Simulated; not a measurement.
Mo2N at a changed volume: ⁹⁷Mo nuclear quadrupole resonance

Cell: an entry of the Crystallography Open Database (COD), relaxed with PBE at fixed cell and then changed (volume scaled by 0.96, ions relaxed).

```cif
data_Mo2N
_symmetry_space_group_name_H-M 'I4_1/amd:1'
_symmetry_Int_Tables_number 141
_cell_length_a 4.1432
_cell_length_b 4.1432
_cell_length_c 7.8919
_cell_angle_alpha 90.000
_cell_angle_beta 90.000
_cell_angle_gamma 90.000
loop_
_atom_site_label
_atom_site_type_symbol
_atom_site_symmetry_multiplicity
_atom_site_Wyckoff_symbol
_atom_site_fract_x
_atom_site_fract_y
_atom_site_fract_z
Mo Mo 8 e 0.0000 0.0000 0.2623
N N 4 a 0.0000 0.0000 0.0000
```

One atom of each set is listed; the run and its k-mesh use a cell of 6 atoms with edges of 4.91, 4.91, 4.91 Å.

All values are calculated (DFT, PBE, plane waves and PAW, scalar-relativistic, 420 eV cutoff, Γ-centred 16×16×16 k-points, Fermi–Dirac smearing 0.05 eV), not measured.

⁹⁷Mo: I = 5/2, Q = 255.0 mb (year-2017 value). Static lattice, zero field.

**Question.** Predict the zero-field ⁹⁷Mo lines of each site.

**Answer.** For I = 5/2 and η = 0 the lines are 3|C_Q|/20 and twice that; η pulls their ratio below 2. At large η the states mix, and weaker lines appear at sums of the main ones; lines under 5 % of the strongest are left out.

| site | atoms | V_zz (10²¹ V/m²) | C_Q (MHz) | η | line frequencies (MHz) |
| --- | --- | --- | --- | --- | --- |
| Mo | 4 | -4.38 | -27.0 | 0.81 | 6.26, 7.37, 13.6 |

**Question.** And for ⁹⁵Mo (I = 5/2, Q = -22.00 mb) on Mo?

**Answer.** C_Q scales with Q to 2.33 MHz, with lines at 0.540, 0.636, 1.18 MHz.

The run finds no gap above 0.1 eV (a metal, or nearly one), so the gradients can move by 10 % or more with the k-mesh. Without spin–orbit coupling (the program notes it for Mo) the gradients can shift by some per cent, and by up to a factor of two, as the program warns. At this changed cell the PBE pressure is 25 GPa.

The run behind this (6 atoms in its input) took 65 s on one thread of Intel Xeon 6975P-C (Granite Rapids), with a peak memory of 1.1 GiB. The command was `dft run input.yaml --threads 1 --pin off --max-ram 3072MiB --backend cpu --events-out ev --progress --plain --runs-dir out`. The host was shared, and the program was a development build.
